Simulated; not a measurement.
SrGeO3 (cubic perovskite) was relaxed with 4 functionals, cell and atoms free, the symmetry of the start kept (meshes: PBE 6×6×6, r2SCAN 6×6×6, PBEsol 6×6×6, LDA 6×6×6). These are computed values for a spin-unpolarised cell that may be hypothetical; none is a measurement.

The PBE result:
```cif
data_structure
_symmetry_space_group_name_H-M 'Pm-3m'
_symmetry_Int_Tables_number 221
_cell_length_a 3.8557
_cell_length_b 3.8557
_cell_length_c 3.8557
_cell_angle_alpha 90.000
_cell_angle_beta 90.000
_cell_angle_gamma 90.000
_cell_volume 57.32
loop_
_atom_site_label
_atom_site_type_symbol
_atom_site_symmetry_multiplicity
_atom_site_Wyckoff_symbol
_atom_site_fract_x
_atom_site_fract_y
_atom_site_fract_z
_atom_site_occupancy
Sr1 Sr 1 a 0.00000 0.00000 0.00000 1
Ge1 Ge 1 b 0.50000 0.50000 0.50000 1
O1 O 3 c 0.50000 0.50000 0.00000 1
```

Space group Pm-3m (No. 221), cubic; a = 3.856 Å in the conventional setting, 11.46 Å³ an atom. Sr has 12 O at 2.73 Å; Ge has 6 O at 1.93 Å; O has 2 Ge at 1.93 Å and 4 Sr at 2.73 Å.

Task: What lattice does PBEsol give?

Result: a = 3.803 Å; the volume differs by -4.0 % from PBE's. Sr is surrounded by 12 O at 2.69 Å; Ge is surrounded by 6 O at 1.90 Å; O is surrounded by 2 Ge at 1.90 Å and 4 Sr at 2.69 Å.

Task: How does the cell change with r2SCAN?

Result: a = 3.803 Å; the volume differs by -4.1 % from PBE's. Sr has 12 O at 2.69 Å; Ge has 6 O at 1.90 Å; O has 2 Ge at 1.90 Å and 4 Sr at 2.69 Å.

Task: Held at the r2SCAN cell, what mean stress do LDA and PBE find, and does its sign point to their own minimum?

Result: Yes. LDA -5.79 GPa, and its relaxed volume is -3.1 % from r2SCAN's; PBE +6.98 GPa, and its relaxed volume is +4.2 % from r2SCAN's. Compression counts positive, so a positive stress asks for a larger cell.

The cell is metallic with PBE, and these meshes limit the relaxed cells of a metal.

Wall times with 5 atoms in the input: LDA single point, 0.49 s; PBE band structure, 0.69 s; LDA relaxation, 2 s; PBEsol relaxation, 2.6 s; PBE relaxation, 2.8 s; r2SCAN relaxation, 3.4 s. They ran on 4 threads of Intel Xeon 6975P-C (Granite Rapids). Launch command: `dft run input.yaml --threads 4 --pin off --max-ram 7372MiB --backend cpu --events-out ev --progress --plain --runs-dir out`. The times give a sense of scale, and aren't a controlled comparison. The hosts were shared, so the times are rough. The program was a development build.
